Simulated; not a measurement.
# 4 guesses for GdTiF₂ and where they end

The calculation used an electronic-structure code, DFT PBE, scalar-relativistic, plane waves, PAW. All cells share a 420 eV cutoff and Γ-centred k meshes spaced at most about 0.3 Å⁻¹ (about 0.25 or finer for metals, 2π included). Collinear spin in cells that started with moments and kept them past the coarse steps, no spin elsewhere.

Each guess was relaxed in cell and atoms at zero pressure, within the symmetry of its start. These are static total energies at zero pressure. Coordination counts F atoms around Gd and Ti (those within 1.25 times the shortest such distance or 1.15 times the sum of covalent radii, 1.27 where that leaves under three; the shortest distance is added where it exceeds 1.18 times the sum of covalent radii).

```csv
guess,made from,start group,V start (Å³/atom),end group,V end (Å³/atom),coordination at the end,gap on mesh (eV),largest moment (μB),E over the lowest end (meV/atom)
1,NaLi2N type,Cmmm,16.5,P6/mmm,20.2,"Gd 12 from 4.0 Å, Ti 6",0,7.4,423
2,Cd2TeSe type,P-4m2,18.8,P-4m2,18.0,"Gd 4, Ti 4",0,6.9,0
3,random cell,P6/mmm,19.2,P6/mmm,24.4,"Gd 6, Ti 12 from 4.2 Å",0,6.7,159
4,random cell,P4/mmm,18.9,?,?,?,?,?,?
```

Guess 4 as it starts:

```yaml
crystal:
  lattice:
    - [3.96825, 0.00000, 0.00000]
    - [0.00000, 3.96825, 0.00000]
    - [0.00000, 0.00000, 4.79151]
  atoms:
    - { symbol: Gd, position: [0.00000, 0.00000, 0.00000] }
    - { symbol: Ti, position: [0.00000, 0.00000, 0.50000] }
    - { symbol: F, position: [0.50000, 0.50000, 0.50000] }
    - { symbol: F, position: [0.50000, 0.50000, 0.00000] }
```

Problem. Fill in the missing row: what does this guess relax into, and where does it rank?

Solution. It ends in space group P4/mmm (No. 123), with a = 3.314 Å, c = 6.389 Å, 17.5 Å³/atom and no gap; its coordination is Gd 4, Ti 4, with moments up to 6.7 μB. It lies 240 meV/atom over the lowest end, above guess 3 and below guess 1. Counting F atoms around Gd and Ti, this end and the lowest (guess 2) both have Gd 4, Ti 4.

```cif
data_structure
_symmetry_space_group_name_H-M 'P4/mmm'
_symmetry_Int_Tables_number 123
_cell_length_a 3.3139
_cell_length_b 3.3139
_cell_length_c 6.3895
_cell_angle_alpha 90.000
_cell_angle_beta 90.000
_cell_angle_gamma 90.000
_cell_volume 70.17
loop_
_atom_site_label
_atom_site_type_symbol
_atom_site_symmetry_multiplicity
_atom_site_Wyckoff_symbol
_atom_site_fract_x
_atom_site_fract_y
_atom_site_fract_z
_atom_site_occupancy
Gd1 Gd 1 a 0.00000 0.00000 0.00000 1
Ti1 Ti 1 b 0.00000 0.00000 0.50000 1
F1 F 1 d 0.50000 0.50000 0.50000 1
F2 F 1 c 0.50000 0.50000 0.00000 1
```

The zero of energy is the elements' standard structures at the same level (F₂ as a molecule); no fitted shifts are applied.

Problem. Is the lowest end bound against the elements?

Solution. Yes: its formation energy is −1.91 eV/atom. It lies below the elements, which doesn't yet make it stable against other compounds or structures.

In such compounds of Gd and Ti a zero gap at this level may well be an artefact, since no Hubbard U is applied. The magnetic state reached may not be the lowest. Cells relaxed within their symmetry can be saddle points. A lower structure may well exist outside this small set. Some types were kept out of the candidates beforehand, so the set may lack a known form.

Timing: 4 of the runs behind this (PBE cell relaxation; inputs of 4 atoms) took 6.9 to 29 min of wall time each, on one thread of Intel Xeon at 2.5 GHz (Skylake/Cascade Lake). Launch command: `dft run input.yaml --threads 1 --pin off --max-ram 2560MiB --backend cpu --events-out ev --progress --plain --runs-dir out`. The hosts were shared, and the program was a development build.
